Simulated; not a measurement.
All numbers below come from an electronic-structure code, DFT PBE, scalar-relativistic, plane waves, PAW. Settings: cutoff 420 eV, Γ-centred meshes spaced at most about 0.3 Å⁻¹, and about 0.25 Å⁻¹ or finer for metals (2π included), Gaussian smearing. No spin polarisation in the final relaxations.

All energies are static (0 K, no zero-point motion).

Compare these two cells of Sn3GeTe4, each relaxed at this level.

A.

```cif
data_structure
_symmetry_space_group_name_H-M 'P4/mmm'
_symmetry_Int_Tables_number 123
_cell_length_a 4.4719
_cell_length_b 4.4719
_cell_length_c 12.6235
_cell_angle_alpha 90.000
_cell_angle_beta 90.000
_cell_angle_gamma 90.000
_cell_volume 252.44
loop_
_atom_site_label
_atom_site_type_symbol
_atom_site_symmetry_multiplicity
_atom_site_Wyckoff_symbol
_atom_site_fract_x
_atom_site_fract_y
_atom_site_fract_z
_atom_site_occupancy
Sn1 Sn 1 a 0.00000 0.00000 0.00000 1
Sn2 Sn 2 h 0.50000 0.50000 0.25292 1
Ge1 Ge 1 b 0.00000 0.00000 0.50000 1
Te1 Te 2 g 0.00000 0.00000 0.25861 1
Te2 Te 1 d 0.50000 0.50000 0.50000 1
Te3 Te 1 c 0.50000 0.50000 0.00000 1
```

B.

```cif
data_structure
_symmetry_space_group_name_H-M 'I4/mmm'
_symmetry_Int_Tables_number 139
_cell_length_a 6.3215
_cell_length_b 6.3215
_cell_length_c 12.6246
_cell_angle_alpha 90.000
_cell_angle_beta 90.000
_cell_angle_gamma 90.000
_cell_volume 504.49
loop_
_atom_site_label
_atom_site_type_symbol
_atom_site_symmetry_multiplicity
_atom_site_Wyckoff_symbol
_atom_site_fract_x
_atom_site_fract_y
_atom_site_fract_z
_atom_site_occupancy
Sn1 Sn 4 d 0.00000 0.50000 0.25000 1
Sn2 Sn 2 b 0.50000 0.50000 0.00000 1
Ge1 Ge 2 a 0.00000 0.00000 0.00000 1
Te1 Te 4 c 0.50000 0.00000 0.00000 1
Te2 Te 4 e 0.50000 0.50000 0.25799 1
```

Problem. Which arrangement of the elements on these sites is preferred, and by what margin?

Solution. They are level within the accuracy (under 1 meV/atom apart). The two share one framework of sites and differ in which element sits where. A has Sn and Ge ordered on rock salt sites, space group P4/mmm (No. 123), 31.6 Å³/atom and no gap on its mesh; B has Sn and Ge ordered on rock salt sites, space group I4/mmm (No. 139), 31.5 Å³/atom and a gap of 0.02 eV. Counting Ge or Te atoms around Sn (for each partner element, those within 1.25 times its shortest distance or 1.15 times the sum of covalent radii, where it is the nearest in units of that sum or under 1.3), A and B both have Sn 6. In A, Sn on a site of symmetry 4/mmm has 6 Te at 3.16–3.26 Å; Ge has 6 Te at 3.05–3.16 Å; around Te on a site of symmetry 4mm lie 1 Ge at 3.05 Å and 5 Sn at 3.16–3.26 Å; 3 more sites not described. In B, Sn on a site of symmetry -4m2 is surrounded by 6 Te at 3.16 Å; Ge has 6 Te at 3.06–3.16 Å; Te on a site of symmetry mmm has 4 Sn at 3.16 Å and 2 Ge at 3.16 Å; 2 more sites not described. Both come from invented guesses.

These runs have no spin–orbit coupling, which can matter for Te. The zero gap of P4/mmm may come from the functional, which often closes small gaps, or the cell may be a true semimetal. Cells relaxed within their symmetry can be saddle points.

Run times: of two of the runs behind this (PBE cell relaxation; inputs of 8 atoms), the shorter took 8.2 min of wall time and the longer 11 min, on one thread of Intel Xeon at 2.5 GHz (Skylake/Cascade Lake). Launch command: `dft run input.yaml --threads 1 --pin off --max-ram 2560MiB --backend cpu --events-out ev --progress --plain --runs-dir out`. The hosts were shared with other jobs. The program was a development build.
